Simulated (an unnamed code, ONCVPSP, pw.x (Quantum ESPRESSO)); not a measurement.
## Os: does the ONCV potential hold in the solid?

- Element: osmium (Os)
- Generator: ONCVPSP 4.0.1.1 (patched build)
- Type: optimised norm-conserving Vanderbilt (ONCV)
- Functional: PBE
- Relativity: scalar-relativistic
- Frozen core: [Kr] 4d10 4f14
- Valence charge: 16
- Reference configuration: 5s2 5p6 5d6 6s2
- Partial waves: 5s+6s: rc 1.80 bohr, ncon 5, nbas 8, qcut 8 1/bohr, 2 projectors; 5p: rc 1.55 bohr, ncon 4, nbas 7, qcut 7 1/bohr, 2 projectors, debl 2.9 Ha; 5d: rc 1.55 bohr, ncon 4, nbas 8, qcut 6.8 1/bohr, 2 projectors, debl 1.2 Ha
- Local potential: polynomial inside 1.50 bohr (lpopt 5, dvloc0 3 Ha)
- Core correction: polynomial model core, fcfact 0.6

Atomic tests: cutoffs needed: 24 Ha and 37 Ha (the cutoffs (Ha) at which the residual kinetic energy of the hardest occupied pseudo-wave falls to 1 and 0.1 mHa per electron); ghost test: no bound ghost flagged; no localised positive-energy state flagged; largest excitation error: -23 meV (all-electron minus pseudo) for 5s2 5p6 5d5 6s0, out of 4 test configurations.

Crystal test: bcc Os in pw.x 7.5, no spin, 15³ k-points, Fermi–Dirac smearing 0.01 Ry, cutoffs 85/340 Ry. The reference is all-electron LAPW (unnamed code) with the same functional, mesh and smearing; V0 and B0 come from Birch–Murnaghan fits to the pressures at five volumes. Errors are pseudo minus all-electron; Δ is the rms difference of the E(V) curves that follow from these fits, minima aligned, over ±6 % about the mean V0. Mesh and smearing are coarse, so the numbers serve the comparison and aren't converged zero-temperature values; the lattice is a test structure that the element need not adopt.

```tsv
V (Å³/atom)	P all-electron (GPa)	P pseudo (GPa)
14.054	20.14	18.31
14.424	9.33	7.77
14.794	-0.02	-1.44
15.164	-8.10	-9.32
15.534	-15.08	-16.11
```

All-electron: a0 = 3.093 Å (V0 = 14.79 Å³/atom), B0 = 347.4 GPa.

Pseudopotential: mean pressure error (GPa): -1.41; a0 (Å): 3.089; a0 error (%): -0.14; B0 error (%): -0.3; Δ (meV/atom): 4.6.

At the middle volume, how do free energy and pressure move when the wave cutoff is lowered (ecutrho kept at four times it)?

```
cutoff (Ry)  shift of F (meV/atom)  shift of P (GPa)
         38                 +733.4            -28.67
         51                  +30.3             -2.84
         68                   -1.5             -1.18
```

Input at the middle volume:

```
&control
  calculation='scf', prefix='x', pseudo_dir='./', outdir='./tmp', tstress=.true., disk_io='none'
/
&system
  ibrav=0, nat=1, ntyp=1, ecutwfc=85, ecutrho=340, nbnd=16,
  occupations='smearing', smearing='fd', degauss=0.01
/
&electrons
  conv_thr=1e-09, mixing_beta=0.4, electron_maxstep=70
/
ATOMIC_SPECIES
Os 1.0 Os.UPF
CELL_PARAMETERS angstrom
  -1.54647133 1.54647133 1.54647133
  1.54647133 -1.54647133 1.54647133
  1.54647133 1.54647133 -1.54647133
ATOMIC_POSITIONS crystal
Os 0.0000 0.0000 0.0000
K_POINTS automatic
15 15 15 0 0 0
```

```bash
pw.x < Os.scf.in > Os.scf.out
```

Lines of the output:

```
Message from routine setup:
     using ibrav=0 with symmetry is DISCOURAGED, use correct ibrav instead
     lattice parameter (alat)  =       5.0618  a.u.
     unit-cell volume          =      99.8349 (a.u.)^3
     number of electrons       =        16.00
     number of Kohn-Sham states=           16
     kinetic-energy cutoff     =      85.0000  Ry
     charge density cutoff     =     340.0000  Ry
     scf convergence threshold =      1.0E-09
     Exchange-correlation= PBE
     number of k points=   120  Fermi-Dirac smearing, width (Ry)=  0.0100
     iteration #  1     ecut=    85.00 Ry     beta= 0.40
     total energy              =    -232.40878931 Ry
     estimated scf accuracy    <       0.02576005 Ry
     iteration #  2     ecut=    85.00 Ry     beta= 0.40
     total energy              =    -232.41090075 Ry
     estimated scf accuracy    <       0.00231860 Ry
     iteration #  3     ecut=    85.00 Ry     beta= 0.40
     total energy              =    -232.41117310 Ry
     estimated scf accuracy    <       0.00024926 Ry
     iteration #  4     ecut=    85.00 Ry     beta= 0.40
     total energy              =    -232.41118103 Ry
     estimated scf accuracy    <       0.00000283 Ry
     iteration #  5     ecut=    85.00 Ry     beta= 0.40
     total energy              =    -232.41118155 Ry
     estimated scf accuracy    <       0.00000019 Ry
     iteration #  6     ecut=    85.00 Ry     beta= 0.40
     total energy              =    -232.41118158 Ry
     estimated scf accuracy    <          8.8E-09 Ry
     iteration #  7     ecut=    85.00 Ry     beta= 0.40
     the Fermi energy is    24.7666 ev
!    total energy              =    -232.41118158 Ry
     estimated scf accuracy    <          3.6E-10 Ry
     smearing contrib. (-TS)   =      -0.00632303 Ry
     The total energy is F=E-TS. E is the sum of the following terms:
     one-electron contribution =     -25.02175256 Ry
     hartree contribution      =      24.06326675 Ry
     xc contribution           =     -72.04973909 Ry
     ewald contribution        =    -159.39663366 Ry
     convergence has been achieved in   7 iterations
          total   stress  (Ry/bohr**3)                   (kbar)     P=      -14.43
     Message from routine punch:
     Nothing written, as per user request (disk_io='none')
```

The run at the middle volume (120 k-points, 7 iterations) took about 44 s on one core of a shared host (Neoverse-N1, 64 threads, 124 GiB, load 58).
